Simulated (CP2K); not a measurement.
Crystal: CrN.

```xyz
2
Lattice="2.5087 0.0000 0.0000 0.0000 2.5087 0.0000 0.0000 0.0000 2.5087" Properties=species:S:1:pos:R:3 pbc="T T T"
Cr    1.2543    1.2543    1.2543
N     0.0000    0.0000    0.0000
```

The cell was built by a generator and needn't be a form met in nature.

Base run:

* Program: CP2K 2026.2
* Functional: revPBE
* Potentials or basis: GTH_POTENTIALS Cr GTH-PBE-q14; POTENTIAL_UZH N GTH-PBE-q5; TZVP-MOLOPT-SR-GTH, TZVP-MOLOPT-PBE-GTH basis
* Density cutoff: 9184 eV
* k mesh: 11 × 11 × 11
* Occupations: fermi-dirac, width 0.05 eV
* Spin: collinear spin, ferromagnetic start
* Starting moments: [3.0, 0.0] μB

Its results: pressure 5.8 GPa; site moments Cr +1.24; N -0.28 μB.

Problem. The run is repeated on the same cell with these changes: functional from revPBE to PW91. What comes out?

Solution. Pressure 1.7 GPa; site moments Cr +1.22; N -0.27 μB.

PW91 binds more tightly than revPBE, so the same cell stands under less pressure.

Caveats: the potentials were made for another functional, which shifts forces and pressure; the basis of atomic orbitals isn't converged, which shifts pressures, moduli and gaps; a cell with one magnetic atom can't hold antiferromagnetic order, which such compounds often take.

Of two timed runs behind this (inputs of 2 atoms), the shorter took 3.5 min of wall time and the longer 6 min, on one thread of Arm Neoverse V1. Launch command: `OMP_NUM_THREADS=1 cp2k.psmp -i crn_charges.inp -o crn_charges.out`. The hosts were shared, so the times are rough.
